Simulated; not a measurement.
## The 2H-WS2 monolayer under a gate

Aim: charge, voltage and capacitance of the 2H-WS2 monolayer in a field-effect set-up.

Program: an electronic-structure code. Level of theory: plane-wave DFT, PBE-D3(BJ), built-in PAW. Results are calculated unless marked as measured.

## Step 1: Starting point

The cell holds 3 atoms: 2 S and 1 W. Its edges and angles: a = 3.180 Å, b = 3.180 Å, c = 37.976 Å, α = 90.0°, β = 90.0°, γ = 120.0°. Vacuum lies along c.

## Step 2: Relaxing the slab

The starting cell is a guess, so the in-plane lattice and the atoms are relaxed first, with the slab cut off from its images along the normal.

input.yaml

```yaml
crystal:
  lattice:
    - [3.18, 0.0, 0.0]
    - [-1.59, 2.753960784, 0.0]
    - [0.0, 0.0, 37.9756202327]
  atoms:
    - { symbol: S, position: [0.3333333333, 0.6666666667, 0.4542387957] }
    - { symbol: W, position: [0.0, 0.0, 0.5] }
    - { symbol: S, position: [0.3333333333, 0.6666666667, 0.5457612043] }
  periodic: [true, true, false]
kpoints:
  mp_grid: { grid: [12, 12, 1] }
hamiltonian:
  xc: pbe
  dispersion: d3bj
scf:
  occupations: { method: fermi_dirac, width: 0.05 }
  convergence: { dr2_threshold: 1.0e-09 }
relax:
  f_tol: 0.004
  max_steps: 90
  cell: {}
output:
  write_potential: true
  write_density: true
  volumetric_format: npy
```

Launch:

```console
dft run input.yaml --threads 4 --pin off --max-ram 8192MiB --backend cpu --events-out ev --progress --plain --runs-dir out
```

Numbers of over 12 decimals in the logs are rounded to 6 here.

The program printed:

```text
Warning: relax.cell: scf.convergence.dr2_threshold = 1e-9 eV is looser than the 1.65205205769e-10 eV advised for a relaxation that steers and ends on the stress (1e-10 eV for each atom of the cell: 3, times the square of relax.cell.stress_2d_tol = 0.05 N/m over 13.5 Å (the atoms' height at the walk's start and 5 Å past either face), 3.710e-2 GPa, over a crystal's default 0.05). What an SCF threshold leaves in a stress goes as its square root, and in the free energy as the threshold itself, and one threshold admits the most on a small cell: [figures from the program's tests cut] Set scf.convergence.dr2_threshold to 1.65205205769e-10 eV or tighter. [rest of the remark cut]
Engine: dft, x86_64-unknown-linux-gnu
Pseudopotentials: kind: paw
Pseudopotential: S, paw, valence charge 6, recommended cutoff 420 eV (normal), S.paw
Pseudopotential: W, paw, valence charge 14, recommended cutoff 420 eV (normal), W.paw
Functional definition: PBE
  parameter kappa = 0.804
  parameter beta = 0.066725
  exchange = pbe_x(kappa = kappa, mu = beta*pi^2/3)
  correlation = pbe_c(beta = beta)
Crystal: 3 atoms, lattice volume = 332.575 Å³
Basis set: ecut = 420 eV, 6523 PW (Γ), exchange–correlation on 48×48×512 points (8 copies of the dense FFT grid, shifted against one another)
Bands: 17, of which v1, the nominal top of the filled ones, is band 13 counted from 1 (12 counted from 0)
Symmetry: 12 space group operations
Space group: P-6m2 (ITA 187), of the structure as read, at distance tolerance 6.9e-5 Å
k-points: 19 of 144 (time reversal used)
Non-local potential: S, projectors of the file, l = 0: 2, l = 1: 2, l = 2: 2
Non-local potential: W, projectors of the file, l = 0: 3, l = 1: 2, l = 2: 2, l = 3: 1
PAW form: soft (Blöchl's): semilocal exchange-correlation on the pseudo side does not see the compensation charge
PAW one-centre angular grid: S, 110 points (default); XC on 64 Gauss nodes
PAW one-centre angular grid: W, 590 points (default); XC on 64 Gauss nodes
Initial density: superposition of atomic densities (neutral atoms: chi_scale 0, normalization atom), corrected by the library's trained network
Initial wavefunctions: pseudopotential atomic-orbital guess
Functional: x = pbe(κ = 0.804, μ = 0.219515), c = pbe(β = 0.066725)
SCF iter   1: F=—  HF=-12191.857137 eV  |F-HF|=—  |Δ(HF+E_count)|=         —  Δρ=2.09e-3  dr2=5.16e-3  ethr=1.77e-3  ⟨swp⟩=14.2  Hψ=3077  notcnv=0
preconditioner: auto → Resta (q_TF=auto, 1.784 Å⁻¹)  ε∞=2.2  [insulator: Δε(μ)=1.417 eV  Ē_g=7.998 eV  σ=0.050 eV  W_gap=1.00  n_scr=20 (ndim 8)  ℏωp=8.6 eV  f_vac=0.802  D(μ)=0.00/eV (n_scr^D=0)  ε∞_Penn≈2.2  vacuum switching on, ρ_ref=4.6e-3 e/Å³]
SCF iter   2: F=—  HF=-12191.863566 eV  |F-HF|=—  |Δ(HF+E_count)|=   6.43e-3  Δρ=1.13e-3  dr2=1.61e-3  ethr=1.99e-5  ⟨swp⟩=3.4  Hψ=1000  notcnv=0
SCF iter   3: F=—  HF=-12191.867111 eV  |F-HF|=—  |Δ(HF+E_count)|=   3.54e-3  Δρ=7.27e-4  dr2=6.70e-3  ethr=6.19e-6  ⟨swp⟩=3.8  Hψ=748  notcnv=0  recentre
SCF iter   4: F=—  HF=-12191.866298 eV  |F-HF|=—  |Δ(HF+E_count)|=   8.13e-4  Δρ=6.47e-5  dr2=7.61e-6  ethr=6.19e-6  ⟨swp⟩=2.1  Hψ=465  notcnv=0
SCF iter   5: F=—  HF=-12191.866286 eV  |F-HF|=—  |Δ(HF+E_count)|=   1.14e-5  Δρ=2.06e-5  dr2=1.02e-6  ethr=2.93e-8  ⟨swp⟩=4.4  Hψ=881  notcnv=0
SCF iter   6: F=—  HF=-12191.866285 eV  |F-HF|=—  |Δ(HF+E_count)|=   1.36e-6  Δρ=3.76e-6  dr2=9.49e-8  ethr=3.93e-9  ⟨swp⟩=3.4  Hψ=695  notcnv=0
SCF iter   7: F=—  HF=-12191.866285 eV  |F-HF|=—  |Δ(HF+E_count)|=   1.20e-7  Δρ=1.13e-6  dr2=5.80e-9  ethr=3.65e-10  ⟨swp⟩=3.1  Hψ=626  notcnv=0
SCF iter   8: F=-12191.866285 eV  HF=-12191.866285 eV  |F-HF|=3.54e-9  |Δ(HF+E_count)|=  2.53e-10  Δρ=3.59e-7  dr2=6.77e-10  ethr=3.85e-12  ⟨swp⟩=13.8  Hψ=2952  notcnv=0
SCF 1 converged in 8 iterations: F = -12191.866285 eV  dr2 = 6.77e-10
  greatest PAW one-centre occupation: 1.000 electrons in one spin orbital (limit 2), on the W atom at site 1 (counted from 0), in its partial waves of l = 0
relax step   1: F+E_penalty+E_count = -12191.86628501 eV  Δ(F+E_penalty+E_count) = +0.000e0 eV  max|allowed force component| = 2.673e0 eV/Å  Δτ_max = 0.0000 Å  P = -6.287 N/m  Ω = 332.575 Å³  fix = [c, alpha, beta]  reactions: c -0.000 N/m  (8 SCF iters, accepted)
Crystal: 3 atoms, lattice volume = 330.746 Å³
Basis set: ecut = 420 eV, 6451 PW (Γ), exchange–correlation on 48×48×512 points (8 copies of the dense FFT grid, shifted against one another)
Initial density: handed on by an earlier stage of this run
Initial wavefunctions: those handed on with the density
iter 1 solved again at ethr=9.46e-4 eV; its pass at ethr=3.10e-3 eV (dr2=2.46e-1 eV) is discarded
SCF iter   1: F=—  HF=-12192.392208 eV  |F-HF|=—  |Δ(HF+E_count)|=         —  Δρ=6.86e-3  dr2=2.56e-1  ethr=9.46e-4  ⟨swp⟩=1.8  Hψ=3437  notcnv=0
preconditioner: auto → Resta (q_TF=auto, 1.786 Å⁻¹)  ε∞=2.0  [insulator: Δε(μ)=1.633 eV  Ē_g=8.783 eV  σ=0.050 eV  W_gap=1.00  n_scr=20 (ndim 8)  ℏωp=8.7 eV  f_vac=0.815  D(μ)=0.00/eV (n_scr^D=0)  ε∞_Penn≈2.0  vacuum switching on, ρ_ref=5.6e-3 e/Å³]
SCF iter   2: F=—  HF=-12192.368583 eV  |F-HF|=—  |Δ(HF+E_count)|=   2.36e-2  Δρ=4.26e-3  dr2=1.63e-1  ethr=9.46e-4  ⟨swp⟩=3.7  Hψ=721  notcnv=0
SCF iter   3: F=—  HF=-12192.342322 eV  |F-HF|=—  |Δ(HF+E_count)|=   2.63e-2  Δρ=2.10e-3  dr2=1.24e-2  ethr=6.25e-4  ⟨swp⟩=3.0  Hψ=682  notcnv=0
SCF iter   4: F=—  HF=-12192.340180 eV  |F-HF|=—  |Δ(HF+E_count)|=   2.14e-3  Δρ=4.47e-4  dr2=6.77e-4  ethr=4.76e-5  ⟨swp⟩=3.3  Hψ=665  notcnv=0
SCF iter   5: F=—  HF=-12192.340131 eV  |F-HF|=—  |Δ(HF+E_count)|=   4.90e-5  Δρ=1.43e-4  dr2=8.58e-5  ethr=2.60e-6  ⟨swp⟩=3.4  Hψ=691  notcnv=0
SCF iter   6: F=—  HF=-12192.340077 eV  |F-HF|=—  |Δ(HF+E_count)|=   5.40e-5  Δρ=3.92e-5  dr2=7.65e-6  ethr=3.30e-7  ⟨swp⟩=3.2  Hψ=671  notcnv=0
SCF iter   7: F=—  HF=-12192.340068 eV  |F-HF|=—  |Δ(HF+E_count)|=   9.50e-6  Δρ=6.40e-6  dr2=1.27e-7  ethr=2.94e-8  ⟨swp⟩=3.1  Hψ=687  notcnv=0
SCF iter   8: F=—  HF=-12192.340071 eV  |F-HF|=—  |Δ(HF+E_count)|=   3.34e-6  Δρ=1.15e-6  dr2=4.54e-9  ethr=4.89e-10  ⟨swp⟩=4.1  Hψ=831  notcnv=0
SCF iter   9: F=-12192.340071 eV  HF=-12192.340071 eV  |F-HF|=5.62e-10  |Δ(HF+E_count)|=  5.17e-10  Δρ=2.31e-7  dr2=1.78e-10  ethr=3.85e-12  ⟨swp⟩=13.7  Hψ=2919  notcnv=0
SCF 2 converged in 9 iterations: F = -12192.340071 eV  dr2 = 1.78e-10
relax step   2: F+E_penalty+E_count = -12192.34007130 eV  Δ(F+E_penalty+E_count) = -4.738e-1 eV  max|allowed force component| = 5.970e-1 eV/Å  Δτ_max = 0.1949 Å  P = +0.572 N/m  Ω = 330.746 Å³  energy of the carried Pulay correction = +4.442e-5 eV  fix = [c, alpha, beta]  reactions: c +0.000 N/m  (9 SCF iters, accepted)
Crystal: 3 atoms, lattice volume = 328.343 Å³
Basis set: ecut = 420 eV, 6343 PW (Γ), exchange–correlation on 48×48×512 points (8 copies of the dense FFT grid, shifted against one another)
iter 1 solved again at ethr=2.69e-5 eV; its pass at ethr=3.10e-3 eV (dr2=6.98e-3 eV) is discarded
SCF iter   1: F=—  HF=-12192.359170 eV  |F-HF|=—  |Δ(HF+E_count)|=         —  Δρ=1.35e-3  dr2=6.43e-3  ethr=2.69e-5  ⟨swp⟩=3.2  Hψ=3262  notcnv=0
preconditioner: auto → Resta (q_TF=auto, 1.788 Å⁻¹)  ε∞=2.0  [insulator: Δε(μ)=1.955 eV  Ē_g=8.758 eV  σ=0.050 eV  W_gap=1.00  n_scr=20 (ndim 8)  ℏωp=8.7 eV  f_vac=0.810  D(μ)=0.00/eV (n_scr^D=0)  ε∞_Penn≈2.0  vacuum switching on, ρ_ref=5.6e-3 e/Å³]
SCF iter   2: F=—  HF=-12192.358300 eV  |F-HF|=—  |Δ(HF+E_count)|=   8.70e-4  Δρ=6.89e-4  dr2=3.60e-3  ethr=2.47e-5  ⟨swp⟩=2.5  Hψ=568  notcnv=0
SCF iter   3: F=—  HF=-12192.357808 eV  |F-HF|=—  |Δ(HF+E_count)|=   4.92e-4  Δρ=4.63e-4  dr2=9.03e-4  ethr=1.39e-5  ⟨swp⟩=2.9  Hψ=559  notcnv=0
SCF iter   4: F=—  HF=-12192.357692 eV  |F-HF|=—  |Δ(HF+E_count)|=   1.16e-4  Δρ=2.22e-4  dr2=2.05e-4  ethr=3.47e-6  ⟨swp⟩=2.2  Hψ=471  notcnv=0
SCF iter   5: F=—  HF=-12192.357668 eV  |F-HF|=—  |Δ(HF+E_count)|=   2.35e-5  Δρ=4.26e-5  dr2=4.60e-6  ethr=7.87e-7  ⟨swp⟩=3.3  Hψ=548  notcnv=0
SCF iter   6: F=—  HF=-12192.357647 eV  |F-HF|=—  |Δ(HF+E_count)|=   2.10e-5  Δρ=1.24e-5  dr2=9.57e-7  ethr=1.77e-8  ⟨swp⟩=3.5  Hψ=747  notcnv=0
SCF iter   7: F=—  HF=-12192.357643 eV  |F-HF|=—  |Δ(HF+E_count)|=   3.60e-6  Δρ=1.49e-6  dr2=9.03e-9  ethr=3.68e-9  ⟨swp⟩=3.2  Hψ=607  notcnv=0
SCF iter   8: F=—  HF=-12192.357643 eV  |F-HF|=—  |Δ(HF+E_count)|=   1.51e-9  Δρ=3.95e-7  dr2=1.12e-9  ethr=3.85e-12  ⟨swp⟩=15.2  Hψ=3184  notcnv=0
SCF iter   9: F=-12192.357643 eV  HF=-12192.357643 eV  |F-HF|=9.09e-11  |Δ(HF+E_count)|=  6.00e-10  Δρ=1.12e-7  dr2=7.63e-11  ethr=3.85e-12  ⟨swp⟩=11.4  Hψ=2310  notcnv=0
SCF 3 converged in 9 iterations: F = -12192.357643 eV  dr2 = 7.63e-11
relax step   3: F+E_penalty+E_count = -12192.35764348 eV  Δ(F+E_penalty+E_count) = -1.757e-2 eV  max|allowed force component| = 1.366e-1 eV/Å  Δτ_max = 0.0400 Å  P = -0.304 N/m  Ω = 328.343 Å³  energy of the carried Pulay correction = +1.032e-4 eV  fix = [c, alpha, beta]  reactions: c -0.000 N/m  (9 SCF iters, accepted)
[...]
relax step   4: F+E_penalty+E_count = -12192.35859430 eV  Δ(F+E_penalty+E_count) = -9.508e-4 eV  max|allowed force component| = 4.602e-3 eV/Å  Δτ_max = 0.0065 Å  P = -0.005 N/m  Ω = 328.256 Å³  energy of the carried Pulay correction = +1.053e-4 eV  fix = [c, alpha, beta]  reactions: c -0.000 N/m  (7 SCF iters, accepted)
[...]
relax step   5: F+E_penalty+E_count = -12192.35859497 eV  Δ(F+E_penalty+E_count) = -6.736e-7 eV  max|allowed force component| = 4.212e-5 eV/Å  Δτ_max = 0.0003 Å  P = -0.000 N/m  Ω = 328.275 Å³  energy of the carried Pulay correction = +1.048e-4 eV  fix = [c, alpha, beta]  reactions: c -0.000 N/m  (5 SCF iters, accepted)
Initial wavefunctions: pseudopotential atomic-orbital guess (no wavefunctions were taken with the density)
iter 1 solved again at ethr=1.55e-7 eV; its pass at ethr=3.10e-3 eV (dr2=4.02e-5 eV) is discarded
SCF iter   1: F=—  HF=-12192.358519 eV  |F-HF|=—  |Δ(HF+E_count)|=         —  Δρ=8.53e-6  dr2=3.46e-8  ethr=1.55e-7  ⟨swp⟩=6.8  Hψ=5147  notcnv=0
SCF iter   2: F=—  HF=-12192.358480 eV  |F-HF|=—  |Δ(HF+E_count)|=   3.88e-5  Δρ=4.31e-6  dr2=9.49e-9  ethr=1.33e-10  ⟨swp⟩=5.2  Hψ=1071  notcnv=0
SCF iter   3: F=—  HF=-12192.358480 eV  |F-HF|=—  |Δ(HF+E_count)|=   7.43e-9  Δρ=1.32e-6  dr2=1.80e-8  ethr=3.65e-11  ⟨swp⟩=3.0  Hψ=650  notcnv=0
SCF iter   4: F=-12192.358480 eV  HF=-12192.358480 eV  |F-HF|=6.22e-10  |Δ(HF+E_count)|=   2.73e-9  Δρ=2.88e-7  dr2=8.80e-11  ethr=3.85e-12  ⟨swp⟩=15.4  Hψ=3474  notcnv=0
SCF 6 converged in 4 iterations: F = -12192.358480 eV  dr2 = 8.80e-11
relax step   6: F+E_penalty+E_count = -12192.35848004 eV  Δ(F+E_penalty+E_count) = +1.149e-4 eV  max|allowed force component| = 9.061e-5 eV/Å  Δτ_max = 0.0000 Å  P = +0.002 N/m  Ω = 328.275 Å³  fix = [c, alpha, beta]  reactions: c +0.000 N/m  stress off target by 1.94e-3 N/m on what of the cell is left free  SCF on the basis re-selected at this cell (its energy is not comparable with the rows above)  (4 SCF iters)
basis re-selected at this cell: Δ(F+E_penalty+E_count) = +1.149e-4 eV, ΔP = +0.002 N/m vs the last step (what re-selecting the basis moved, of the pressure what is left beyond the Pulay correction that the steps carried, after the strain that the cell walked since its last selection, with what the two solves' SCF thresholds leave and, on support functions, any second-order correction that the steps lacked; it is no m [...]
WARN: The output density's exchange-correlation potential varies sharply where the density is thin. Do not read a vacuum level from v_tot or v_xc, or from such a field of the output density. On a cell that repeats whose density bears no net charge and no dipole along the vacuum's axis use v_es (v_loc + v_h of the components); under efield.dipole_correction with no amplitude use v_es + v_field, which holds any externa [...]
SCF converged after 4 iterations
Free energy (F): -12192.358480 eV
Harris-Foulkes:  -12192.358480 eV  (|F-HF|=6.22e-10)
Internal energy: -12192.358480 eV  (E = F + TS)
E sigma→0 (E₀):  -12192.358480 eV
Fermi energy:    -4.737075 eV
--- Per-component energies (eV) ---
  E_band       = -622.085630
  E_kinetic    = 666.304680
  E_local      = -58578.154046  (includes V_loc(G=0)·N_el)
  E_nonlocal   = 57.290716
  E_hartree    = 28891.263184
  E_xc         = -462.122200
  E_vxc        = -414.961087  (∫ρ·V_xc dr)
  E_paw        = -9763.128054  (= ΣΔE_a)
  E_vpaw       = -135.091831  (= ΣTr[D̂ρ^β])
  E_aug_tail   = -0.000062  (compensation charges beyond the density's cutoff)
  E_ewald      = 26997.116941
  E_disp       = -0.929638  (pairwise vdW)
  E_smearing   = -0.000000  (= −TS)
  E_closure    = -0.000000  (closes the sum)
  Σ components = -12192.358480   (vs F -12192.358480, Δ=0.00e0)
--- Forces (eV/Å), atoms counted from 1 ---
  atom   1  S     -0.00000000     0.00000000    -0.00009061
  atom   2  W     -0.00000000    -0.00000000     0.00000000
  atom   3  S      0.00000000     0.00000000     0.00009061
  max |Σ_I F_I| component: 1.09e-17 eV/Å
--- 2D stress c σ (N/m, compression-positive) ---
        0.001942      -0.000000       0.000000
       -0.000000       0.001942       0.000000
        0.000000       0.000000       0.000000
  P = ½ c Tr σ = 0.0019 N/m
--- Band table (eV; the first three rows and the last of 19) ---
  k-point 0: bands = [... 9 lower, -7.8800, -7.2533, -7.2533, -5.8191, -2.7468, -2.7468, -2.6149, -2.6149]
  k-point 1: bands = [... 9 lower, -8.2501, -7.4381, -7.0917, -5.8682, -2.9120, -2.8493, -2.7190, -2.5305]
  k-point 2: bands = [... 9 lower, -8.0680, -7.8681, -7.1090, -6.1103, -3.3440, -2.9422, -2.8380, -2.0373]
  k-point 18: bands = [... 9 lower, -9.5819, -8.9744, -8.1156, -5.6865, -3.7663, -2.3938, -1.6156, -0.0475]
--- Relaxed structure (5 steps of the walk, 5 accepted, 1 SCFs on fresh bases) ---
  F+E_penalty+E_count = -12192.35848004 eV   max|allowed force component| = 9.061e-5 eV/Å   (the final SCF, on the basis selected at the relaxed cell)
  cell:  # Å, volume = 328.2751 Å³
    - [3.159375, 7.632713159066852e-19, 0]
    - [-1.579688, 2.736099, 0]
    - [0, 0, 37.9756202327]
  atoms:
    - { symbol: S, position: [0.333333, 0.666667, 0.458498] }
    - { symbol: W, position: [0, -2.8783559898885975e-17, 0.5] }
    - { symbol: S, position: [0.333333, 0.666667, 0.541502] }
```

Run time: 21 s. Hardware: 4 threads of Intel Xeon at 2.70GHz, shared host; peak memory 0.65 GiB.

Relaxation path:

```csv
step,energy less that of the first step (eV),largest force component (eV/Å),volume (Å³)
1,0.0000,2.6732,332.58
2,-0.4738,0.5970,330.75
3,-0.4914,0.1366,328.34
4,-0.4923,0.0046,328.26
5,-0.4923,0.0000,328.28
6*,-0.4922,0.0001,328.28
```

Relaxation steps marked * repeat the geometry before them on a plane-wave basis chosen anew for their cell, so energy and pressure can jump there.

Forces are held to the 12 operations that the run works with; a distortion that breaks them can't arise in this run.

```csv
cell as run,before,after,change
a (Å),3.180,3.159,-0.6 %
b (Å),3.180,3.159,-0.6 %
```

The atoms that moved most (Å, along periodic axes as changes of fractional coordinates times the final cell, across vacuum about the mean position):

```csv
atom,dx,dy,dz,length
S3,0.000,0.000,-0.162,0.162
S1,0.000,0.000,0.162,0.162
```

Final coordinates:

```xyz
3
Lattice="3.1594 0.0000 0.0000 -1.5797 2.7361 0.0000 0.0000 0.0000 37.9756" Properties=species:S:1:pos:R:3
S     0.0000    1.8241   17.4117
W     0.0000    0.0000   18.9878
S     0.0000    1.8241   20.5639
```

This step gave:

```yaml
gap_on_the_k_mesh: 1.920 eV
```

The lattice constant a goes from 3.180 to 3.159 Å.

(Continued in part 2 of 3.)

[Logs are printed without paths, hosts, clocks, repeated set-up lines and the standing remarks that a program may print on its own settings, such as how far it seeks lower states.]

[Hosts, paths, dates, database ids (printed as entryN), source tags and the programs' standing remarks are cut or masked in the printed files.]

[Maps of the electrostatic potential energy from the program leave out the sawtooth potential of an applied field or a dipole correction, so their vacuum need not be flat; planar profiles and work functions include it.]
